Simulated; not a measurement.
This run works on a generated trial structure, not on a known crystal.

Input and command of a plane-wave DFT calculation:

```yaml
crystal:
  lattice:
    - [3.68071311, 0.0, 0.0]
    - [-1.84035655, 3.18759106, 0.0]
    - [0.0, 0.0, 3.36853374]
  atoms:
    - { symbol: La, position: [0.0, 0.0, 0.00962845] }
    - { symbol: B, position: [0.5, 0.0, 0.0808477] }
    - { symbol: B, position: [0.0, 0.5, 0.0808477] }
    - { symbol: B, position: [0.5, 0.5, 0.0808477] }
    - { symbol: B, position: [0.0, 0.0, 0.66871508] }
basis:
  ecutwfc: 420
kpoints:
  mp_grid: { grid: [6, 6, 6] }
hamiltonian:
  xc: pbe
scf:
  occupations: { method: gaussian, width: 0.1 }
  lower_state_search: "off"
output:
  forces: true
  stress: true
  eigenvalues: true
relax:
  adjacent_minimum: "off"
  f_tol: 0.04
  max_steps: 70
  cell: { stress_tol: 0.4 }
```

```bash
dft run input.yaml --threads 1 --pin off --max-ram 2560MiB --backend cpu --events-out ev --progress --plain --runs-dir out
```

Processor: Arm Neoverse N1, 1 thread, on a host shared with other jobs.

Estimate time, memory and problem size.

About 2.3 min, peak memory 0.35 GiB. It solves 17 bands at 28 k points (after reduction by symmetry) with about 1139 plane waves (on the last cell), in 150 SCF iterations over 20 ionic steps.
